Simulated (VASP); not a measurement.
**CeO: single point with LDA**

Crystal: CeO.

```
CELL_PARAMETERS angstrom
1.23186 0.71121 3.93039
-1.23186 0.71121 3.93039
0.00000 -1.42242 3.93039
ATOMIC_POSITIONS crystal
Ce 0.50000 0.50000 0.50000
O 0.00000 0.00000 0.00000
```

The cell comes from a database or a generator and needn't be the stable form of this composition.

```
Program                : VASP 6.6.1
Task                   : single point
Functional             : LDA
Potentials or basis    : VASP PAW LDA potentials, release 64 (Ce, O)
Cutoff                 : 520 eV
k mesh                 : 9 × 9 × 9
Occupations            : gaussian, width 0.05 eV
Spin                   : collinear spin, ferromagnetic start
Starting moments       : [1.0, 0.0] μB
Fixed moment           : 0 μB
Further INCAR settings : ALGO = Normal; EDIFF = 1e-06; NBANDS = 20
```

- Pressure: 110.9 GPa
- Net moment: 0.00 μB per cell
- Valence electrons inside the program's atomic spheres: Ce 11.64; O 4.97

Stress tensor (GPa, compression positive):
```
192.36   0.00   0.00
  0.00 192.36   0.00
  0.00   0.00 -51.99
```

Run time: 2.2 min on 1 thread of Intel(R) Xeon(R) Platinum 8488C (Sapphire Rapids), with other jobs on the host, peak memory 0.22 GiB.

Caveat: the magnetic or orbital state may not be the lowest; the pressure on the cell as given is tens of GPa; the total moment is fixed, so each spin has its own Fermi level. The state reached can hang on the start; a lower one may exist.
